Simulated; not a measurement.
The calculation used DFT PBE, scalar-relativistic, plane waves, PAW. All cells share a 420 eV cutoff and Γ-centred k meshes spaced at most about 0.3 Å⁻¹ (about 0.25 or finer for metals, 2π included). No spin polarisation in the final relaxations.

All energies are static (0 K, no zero-point motion). All come from trial cells, and lower structures may exist.

Question: These unrelaxed guesses for AlIn₂Sb₃ are each relaxed within their symmetry. Order them by the energy at which they end, lowest first.
A.

```xyz
6
Lattice="4.1978 0.0000 0.0000 -2.0989 3.6354 0.0000 0.0000 0.0000 10.2826" Properties=species:S:1:pos:R:3 pbc="T T T"
Al    2.0989    1.2118    3.4275
In    0.0000    0.0000    0.0000
In    0.0000    2.4236    6.8550
Sb    0.0000    0.0000    7.7119
Sb    0.0000    2.4236    4.2844
Sb    2.0989    1.2118    0.8569
```

B.

```xyz
6
Lattice="5.6925 0.0000 0.0000 0.0000 8.8732 0.0000 0.0000 0.0000 3.1067" Properties=species:S:1:pos:R:3 pbc="T T T"
Al    0.0000    4.4366    0.0000
In    0.0000    7.3943    0.0000
In    0.0000    1.4789    0.0000
Sb    2.8463    7.3943    0.7767
Sb    2.8463    4.4366    0.7767
Sb    2.8463    1.4789    0.7767
```

Answer: A (ends in P3m1, 0 meV/atom), B (ends in Pmm2, 220 meV/atom).

Spin–orbit coupling, which can matter for Sb, is left out. Cells relaxed within their symmetry can be saddle points. Some structure types and database cells were kept out of the candidates from the start, so a known form may be missing.

Cost: of two of the runs behind this (PBE cell relaxation; inputs of 6 atoms), the shorter took 5.5 min of wall time and the longer 8.9 min, on one thread of Intel Xeon Platinum 8259CL (Skylake/Cascade Lake). Launch command: `dft run input.yaml --threads 1 --pin off --max-ram 2560MiB --backend cpu --events-out ev --progress --plain --runs-dir out`. The hosts were shared with other jobs. The program was a development build.
